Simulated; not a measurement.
Below is a relaxed structure of Ti3AlN4. The cell was found from a structure generator's guess, not taken from experiment.

Level of theory: DFT PBE, scalar-relativistic, plane waves, PAW. Cutoff 420 eV, Γ-centred mesh, Gaussian smearing, no spin polarisation.

```
Ti Al N
1.0
     2.97366    0.00000    0.00000
     0.00000    2.97366    0.00000
     0.00000    0.00000    8.46312
Ti Al N
3 1 4
Cartesian
  0.0000 0.0000 6.2856
  0.0000 0.0000 2.1775
  1.4868 1.4868 4.2316
  1.4868 1.4868 0.0000
  0.0000 0.0000 0.0000
  1.4868 1.4868 2.0344
  0.0000 0.0000 4.2316
  1.4868 1.4868 6.4287
```

Formation energies are uncorrected and refer to the elements' standard structures at the same level (N₂ as a molecule).

Task: Find its symmetry and describe it.

Result: P4/mmm (No. 123), with Ti and Al ordered on rock salt sites. Conventional cell: a = 2.974 Å, c = 8.463 Å. Ti on a site of symmetry 4mm is surrounded by 6 N at 2.05–2.18 Å, 8 Ti at 2.94–2.97 Å and 4 Al at 3.03 Å; around Ti on a site of symmetry 4/mmm lie 6 N at 2.10–2.20 Å and 12 Ti at 2.94–2.97 Å; Al has 6 N at 2.03–2.10 Å, 4 Al at 2.97 Å and 8 Ti at 3.03 Å; N on a site of symmetry 4/mmm is surrounded by 4 Al at 2.10 Å and 2 Ti at 2.18 Å; 2 more sites not described.

Task: What is its formation energy per atom?

Result: −1.54 eV/atom. A negative formation energy is needed for stability but isn't enough: competing phases decide.

Task: Is it a metal?

Result: Yes, bands cross the Fermi level on the 12×12×6 mesh.

The last run used a 12×12×6 mesh (in the run's order of axes) for its 8-atom cell and Gaussian smearing of 0.10 eV. A structure relaxed within its symmetry needn't be a true minimum.

Wall times with 8 atoms in the input, where recorded: PBE single point, 12 s; PBE cell relaxation (2 runs), 34 to 54 s each. They ran on one thread of Intel Xeon 6975P-C (Granite Rapids). Launch command: `dft run input.yaml --threads 1 --pin off --max-ram 2560MiB --backend cpu --events-out ev --progress --plain --runs-dir out`. Each time covers all that its run computed. The hosts were shared, and the program was a development build.
